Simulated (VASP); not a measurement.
# PbSe (Fm-3m) in VASP: further runs

PbSe is run at these levels: PBE; tasks: single point.

All numbers are computed with VASP 6.6.1; they aren't measurements. Logs are shortened: lines on timing, memory, paths and dates and some standing lists are left out, and cuts for length are marked.

**The experiment to reproduce.**

From a printed reference work, monograph, for a bulk crystal of PbSe at 300 K: band gap 0.28 eV (direct).

The results are compared with them further down.

### 1 The cell of the first run

The structure is cubic, space group Fm-3m (No. 225). The conventional cell has a = 6.089 Å, b = 6.089 Å, c = 6.089 Å, α = 90.00°, β = 90.00°, γ = 90.00°. Within 4.0 Å of Pb (site symmetry m-3m) lie 6 Se at 3.04 Å. Within 4.0 Å of Se (site symmetry m-3m) lie 6 Pb at 3.04 Å.

### 2 Single point, PBE (28.22 Å³/atom)

INCAR

```
SYSTEM = PbSe
ALGO = Normal
EDIFF = 1E-6
ENCUT = 500
GGA = PE
GGA_COMPAT = .FALSE.
ISIF = 2
ISMEAR = 0
LASPH = .TRUE.
LCHARG = .FALSE.
LREAL = .FALSE.
LWAVE = .FALSE.
NBANDS = 17
NELM = 120
PREC = Accurate
SIGMA = 0.01
```

KPOINTS

```
k-points
0
G
  6 6 6
  0 0 0
```

POSCAR

```
PbSe
1.0
    0.0000000000      3.0445879561      3.0445879561
    3.0445879561      0.0000000000      3.0445879561
    3.0445879561      3.0445879561      0.0000000000
Pb Se
1 1
Direct
    0.0000000000      0.0000000000      0.0000000000
    0.5000000000      0.5000000000      0.5000000000
```

Potentials or basis: VASP PAW PBE potentials, release 64 (Pb_d, Se).

Started as:

```
$ cat potpaw_PBE.64/Pb_d/POTCAR potpaw_PBE.64/Se/POTCAR > POTCAR
$ mpirun -np 1 vasp_std > vasp.out
```

OUTCAR:

```text
SYSTEM = PbSe
   EDIFF = 1E-6
   ENCUT = 500
   GGA = PE
   ISIF = 2
   ISMEAR = 0
   LASPH = .TRUE.
   LREAL = .FALSE.
   NELM = 120
   PREC = Accurate

 ion  position               nearest neighbor table
   1  0.000  0.000  0.000-   2 3.04   2 3.04   2 3.04   2 3.04   2 3.04   2 3.04
   2  0.500  0.500  0.500-   1 3.04   1 3.04   1 3.04   1 3.04   1 3.04   1 3.04

  LATTYP: Found a face centered cubic cell.
 ALAT       =     6.0891759122

  Lattice vectors:

 A1 = (   0.0000000000,   3.0445879561,   3.0445879561)
 A2 = (   3.0445879561,   0.0000000000,   3.0445879561)
 A3 = (   3.0445879561,   3.0445879561,   0.0000000000)

Analysis of symmetry for initial positions (statically):
=====================================================================
 Subroutine PRICEL returns:
 Original cell was already a primitive cell.

 Routine SETGRP: Setting up the symmetry group for a
 face centered cubic supercell.

 Subroutine GETGRP returns: Found 48 space group operations
 (whereof 48 operations were pure point group operations)
 out of a pool of 48 trial point group operations.

The static configuration has the point symmetry O_h .

Analysis of symmetry for dynamics (positions and initial velocities):
=====================================================================
 Subroutine PRICEL returns:
 Original cell was already a primitive cell.

 Routine SETGRP: Setting up the symmetry group for a
 face centered cubic supercell.

 Subroutine GETGRP returns: Found 48 space group operations
 (whereof 48 operations were pure point group operations)
 out of a pool of 48 trial point group operations.

The dynamic configuration has the point symmetry O_h .

 Subroutine INISYM returns: Found 48 space group operations
 (whereof 48 operations are pure point group operations),
 and found     1 'primitive' translations

----------------------------------------------------------------------------------------

                                     Primitive cell

  volume of cell :      56.4437

  direct lattice vectors                    reciprocal lattice vectors
     0.000000000  3.044587956  3.044587956    -0.164225835  0.164225835  0.164225835
     3.044587956  0.000000000  3.044587956     0.164225835 -0.164225835  0.164225835
     3.044587956  3.044587956  0.000000000     0.164225835  0.164225835 -0.164225835

  length of vectors
     4.305697579  4.305697579  4.305697579     0.284447491  0.284447491  0.284447491

  position of ions in fractional coordinates (direct lattice)
     0.000000000  0.000000000  0.000000000
     0.500000000  0.500000000  0.500000000

  ion indices of the primitive-cell ions
   primitive index   ion index
                 1           1
                 2           2

----------------------------------------------------------------------------------------

 KPOINTS: k-points

Automatic generation of k-mesh.
 Grid dimensions read from file:
 generate k-points for:    6    6    6

 Generating k-lattice:

  Cartesian coordinates                     Fractional coordinates (reciprocal lattice)
    -0.027370973  0.027370973  0.027370973     0.166666667  0.000000000  0.000000000
     0.027370973 -0.027370973  0.027370973     0.000000000  0.166666667  0.000000000
     0.027370973  0.027370973 -0.027370973     0.000000000  0.000000000  0.166666667

  Length of vectors
     0.047407915  0.047407915  0.047407915

  Shift w.r.t. Gamma in fractional coordinates (k-lattice)
     0.000000000  0.000000000  0.000000000

 Subroutine IBZKPT returns following result:
 ===========================================

 Found     16 irreducible k-points:

 Following reciprocal coordinates:
            Coordinates               Weight
  0.000000  0.000000  0.000000      1.000000
  0.166667  0.000000  0.000000      8.000000
  0.333333  0.000000  0.000000      8.000000
  0.500000  0.000000  0.000000      4.000000
  0.166667  0.166667  0.000000      6.000000
  0.333333  0.166667  0.000000     24.000000
[... 8 lines left out ...]
 -0.333333  0.333333  0.166667     24.000000
 -0.333333  0.500000  0.166667     12.000000
   k-points           NKPTS =     16   k-points in BZ     NKDIM =     16   number of bands    NBANDS=     17
   number of dos      NEDOS =    301   number of ions     NIONS =      2
   total plane-waves  NPLWV =  32768
   dimension x,y,z NGX =    32 NGY =   32 NGZ =   32
   dimension x,y,z NGXF=    64 NGYF=   64 NGZF=   64
   ions per type =               1   1
   NGX,Y,Z   is equivalent  to a cutoff of  12.36, 12.36, 12.36 a.u.
   NGXF,Y,Z  is equivalent  to a cutoff of  24.71, 24.71, 24.71 a.u.
 SYSTEM =  PbSe
   PREC   = accura    normal or accurate (medium, high low for compatibility)
   ISTART =      0    job   : 0-new  1-cont  2-samecut
   ICHARG =      2    charge: 1-file 2-atom 10-const
   ISPIN  =      1    spin polarized calculation?
   LNONCOLLINEAR =      F non collinear calculations
   LSORBIT =      F    spin-orbit coupling
   LASPH  =      T    aspherical Exc in radial PAW
   ENCUT  =  500.0 eV  36.75 Ry    6.06 a.u.   7.85  7.85  7.85*2*pi/ulx,y,z
   NELM   =    120;   NELMIN=  2; NELMDL= -5     # of ELM steps
   EDIFF  = 0.1E-05   stopping-criterion for ELM
   LREAL  =      F    real-space projection
   EDIFFG = 0.1E-04   stopping-criterion for IOM
   NSW    =      0    number of steps for IOM
   IBRION =     -1    ionic relax: 0-MD 1-quasi-New 2-CG
   NFREE  =      0    steps in history (QN), initial steepest desc. (CG)
   ISIF   =      2    stress and relaxation
   ISYM   =      2    0-nonsym 1-usesym 2-fastsym
   POTIM  = 0.5000    time-step for ionic-motion
   TEBEG  =    0.0;   TEEND  =   0.0 temperature during run
   PSTRESS=    0.0 pullay stress
   NELECT =      20.0000    total number of electrons
   NUPDOWN=      -1.0000    fix difference up-down
   EMIN   =  10.00;   EMAX   =-10.00  energy-range for DOS
   EFERMI =   0.00;   METHOD = LEGACY
   ISMEAR =     0;   SIGMA  =   0.01  broadening in eV -4-tet -1-fermi 0-gaus
   EFERMI_NEDOS =   21; number of points for ismear=-14 and -15
   IALGO  =     38    algorithm
   IMIX   =      4    mixing-type and parameters
     AMIX     =   0.40;   BMIX     =  1.00
     AMIX_MAG =   1.60;   BMIX_MAG =  1.00
  volume/ion in A,a.u.               =      28.22       190.45
  Fermi-wavevector in a.u.,A,eV,Ry     =   1.158456  2.189165 18.259303  1.342021
  Thomas-Fermi vector in A             =   2.295058
   LORBIT       =      0    0 simple, 1 ext, 2 COOP (PROOUT), +10 PAW based schemes
   GGA     = PE    functional components
   LHFCALC =     F    Hartree Fock is set to
   AEXX    =    0.0000 exact exchange contribution
   IVDW    =     0    specifies the selected vdW correction
   LEPSILON=     F    determine dielectric tensor
   LRPA    =     F    only Hartree local field effects (RPA)
 non-spin polarized calculation
 Gauss-broadening in eV      SIGMA  =   0.01
  energy-cutoff  :      500.00
  volume of cell :       56.44
 maximum number of plane-waves:      1459
   NGX = 15   NGY = 15   NGZ = 15

 number of electron      20.0000005 magnetization

 Free energy of the ion-electron system (eV)
  ---------------------------------------------------
  ext. energy  EPLUGINS =         0.00000000
  ---------------------------------------------------
  free energy    TOTEN  =        -8.16517048 eV

  energy without entropy =       -8.16517048  energy(sigma->0) =       -8.16517048

 E-fermi :   5.3249     XC(G=0):  -9.6046

 val. band max:        5.2793981453   @ k =   0.5000   0.0000   0.0000
 cond. band min:       5.5178427188   @ k =   0.5000   0.0000   0.0000
 fundamental gap:      0.2384445735
 Fermi energy:         5.3248819832

 k-point     1 :       0.0000    0.0000    0.0000
  band No.  band energies     occupation
      1     -11.5968      2.00000
      2     -11.5968      2.00000
      3     -11.5968      2.00000
      4     -11.5937      2.00000
      5     -11.5937      2.00000
      6      -8.4666      2.00000
[... 9 lines left out ...]
     16      11.7461      0.00000
     17      13.3872      0.00000

 k-point     2 :       0.1667    0.0000    0.0000
  band No.  band energies     occupation
      1     -11.6009      2.00000
      2     -11.6009      2.00000
      3     -11.5958      2.00000
      4     -11.5874      2.00000
      5     -11.5874      2.00000
      6      -8.2535      2.00000
[... 9 lines left out ...]
     16      12.3327      0.00000
     17      15.1901      0.00000

 k-point     3 :       0.3333    0.0000    0.0000
  band No.  band energies     occupation
      1     -11.6139      2.00000
      2     -11.6139      2.00000
      3     -11.5944      2.00000
      4     -11.5699      2.00000
      5     -11.5699      2.00000
      6      -7.7225      2.00000
[... 9 lines left out ...]
     16      13.7976      0.00000
     17      17.1755      0.00000

 k-point     4 :       0.5000    0.0000    0.0000
  band No.  band energies     occupation
      1     -11.6205      2.00000
      2     -11.6205      2.00000
      3     -11.5939      2.00000
      4     -11.5611      2.00000
      5     -11.5611      2.00000
      6      -7.3629      2.00000
[... 9 lines left out ...]
     16      15.4079      0.00000
     17      15.4708      0.00000

 k-point     5 :       0.1667    0.1667    0.0000
  band No.  band energies     occupation
      1     -11.6148      2.00000
      2     -11.6016      2.00000
      3     -11.5886      2.00000
      4     -11.5854      2.00000
      5     -11.5854      2.00000
      6      -8.1765      2.00000
[... 9 lines left out ...]
     16      13.3967      0.00000
     17      14.2967      0.00000

 k-point     6 :       0.3333    0.1667    0.0000
  band No.  band energies     occupation
      1     -11.6379      2.00000
      2     -11.6003      2.00000
      3     -11.5960      2.00000
      4     -11.5752      2.00000
      5     -11.5673      2.00000
      6      -7.7368      2.00000
[... 9 lines left out ...]
     16      14.7178      0.00000
     17      16.2240      0.00000

 k-point     7 :       0.5000    0.1667    0.0000
  band No.  band energies     occupation
      1     -11.6457      2.00000
      2     -11.6078      2.00000
      3     -11.5913      2.00000
      4     -11.5704      2.00000
      5     -11.5591      2.00000
      6      -7.2740      2.00000
[... 9 lines left out ...]
     16      15.6478      0.00000
     17      16.0200      0.00000

 k-point     8 :      -0.3333    0.1667    0.0000
  band No.  band energies     occupation
      1     -11.6319      2.00000
      2     -11.6127      2.00000
      3     -11.5885      2.00000
      4     -11.5699      2.00000
      5     -11.5686      2.00000
      6      -7.3997      2.00000
[... 9 lines left out ...]
     16      14.9900      0.00000
     17      16.3569      0.00000

 k-point     9 :      -0.1667    0.1667    0.0000
  band No.  band energies     occupation
      1     -11.6099      2.00000
      2     -11.6079      2.00000
      3     -11.5941      2.00000
      4     -11.5840      2.00000
      5     -11.5746      2.00000
      6      -7.9238      2.00000
[... 9 lines left out ...]
     16      14.1801      0.00000
     17      14.8761      0.00000

 k-point    10 :       0.3333    0.3333    0.0000
  band No.  band energies     occupation
      1     -11.6860      2.00000
      2     -11.6113      2.00000
      3     -11.5785      2.00000
      4     -11.5616      2.00000
      5     -11.5616      2.00000
      6      -7.4387      2.00000
[... 9 lines left out ...]
     16      15.5789      0.00000
     17      16.4585      0.00000

 k-point    11 :       0.5000    0.3333    0.0000
  band No.  band energies     occupation
      1     -11.7035      2.00000
      2     -11.6069      2.00000
      3     -11.5837      2.00000
      4     -11.5583      2.00000
      5     -11.5537      2.00000
      6      -7.0778      2.00000
[... 9 lines left out ...]
     16      16.4485      0.00000
     17      17.2002      0.00000

 k-point    12 :      -0.3333    0.3333    0.0000
  band No.  band energies     occupation
      1     -11.6756      2.00000
      2     -11.5980      2.00000
      3     -11.5891      2.00000
      4     -11.5705      2.00000
      5     -11.5602      2.00000
      6      -7.0513      2.00000
[... 9 lines left out ...]
     16      14.8024      0.00000
     17      16.8494      0.00000

 k-point    13 :       0.5000    0.5000    0.0000
  band No.  band energies     occupation
      1     -11.7330      2.00000
      2     -11.6161      2.00000
      3     -11.5734      2.00000
      4     -11.5491      2.00000
      5     -11.5491      2.00000
      6      -6.9683      2.00000
[... 9 lines left out ...]
     16      17.0348      0.00000
     17      17.9137      0.00000

 k-point    14 :       0.5000    0.3333    0.1667
  band No.  band energies     occupation
      1     -11.6647      2.00000
      2     -11.5972      2.00000
      3     -11.5972      2.00000
      4     -11.5670      2.00000
      5     -11.5621      2.00000
      6      -7.3070      2.00000
[... 9 lines left out ...]
     16      15.5259      0.00000
     17      15.8928      0.00000

 k-point    15 :      -0.3333    0.3333    0.1667
  band No.  band energies     occupation
      1     -11.6746      2.00000
      2     -11.6010      2.00000
      3     -11.5831      2.00000
      4     -11.5796      2.00000
      5     -11.5550      2.00000
      6      -7.0511      2.00000
[... 9 lines left out ...]
     16      16.6530      0.00000
     17      16.7385      0.00000

 k-point    16 :      -0.3333    0.5000    0.1667
  band No.  band energies     occupation
      1     -11.7050      2.00000
      2     -11.6001      2.00000
      3     -11.5877      2.00000
      4     -11.5667      2.00000
      5     -11.5491      2.00000
      6      -6.9468      2.00000
[... 9 lines left out ...]
     16      17.0004      0.00000
     17      17.9243      0.00000

------------------------ aborting loop because EDIFF is reached ----------------------------------------

  FORCE on cell =-STRESS in cart. coord.  units (eV):
  Direction    XX          YY          ZZ          XY          YZ          ZX
  --------------------------------------------------------------------------------------
  -------------------------------------------------------------------------------------
  Total        1.1620380      1.1620380      1.1620380      0.0000000      0.0000000     -0.0000000
  in kB       32.9849139     32.9849139     32.9849139      0.0000000      0.0000000     -0.0000000
  external PRESSURE =      32.9849139 kB  Pullay stress =       0.0000000 kB

 VOLUME and BASIS-vectors are now :
 -----------------------------------------------------------------------------
  energy-cutoff  :      500.00
  volume of cell :       56.44
      direct lattice vectors                 reciprocal lattice vectors
     0.000000000  3.044587956  3.044587956    -0.164225835  0.164225835  0.164225835
     3.044587956  0.000000000  3.044587956     0.164225835 -0.164225835  0.164225835
     3.044587956  3.044587956  0.000000000     0.164225835  0.164225835 -0.164225835

 POSITION                                       TOTAL-FORCE (eV/Angst)
 -----------------------------------------------------------------------------------
      0.00000      0.00000      0.00000         0.000000     -0.000000      0.000000
      3.04459      3.04459      3.04459        -0.000000      0.000000     -0.000000
 -----------------------------------------------------------------------------------
    total drift:                                0.000000     -0.000000     -0.000000

  FREE ENERGIE OF THE ION-ELECTRON SYSTEM (eV)
  ---------------------------------------------------
  free  energy   TOTEN  =        -8.1651704774 eV

  energy  without entropy=       -8.1651704774  energy(sigma->0) =       -8.16517048
```

It took 23 s on 1 thread of Intel Xeon 8259CL, shared host; peak memory 0.18 GiB.

What came out:

| Property | Result |
| --- | --- |
| Free energy | -8.1652 eV |
| Pressure | 3.3 GPa |
| Band gap on the k mesh | 0.24 eV |

Caveat: the cell stands under pressure; spin-orbit coupling is left out, which moves the levels of the heavy elements.

[end of part 1 of 2]
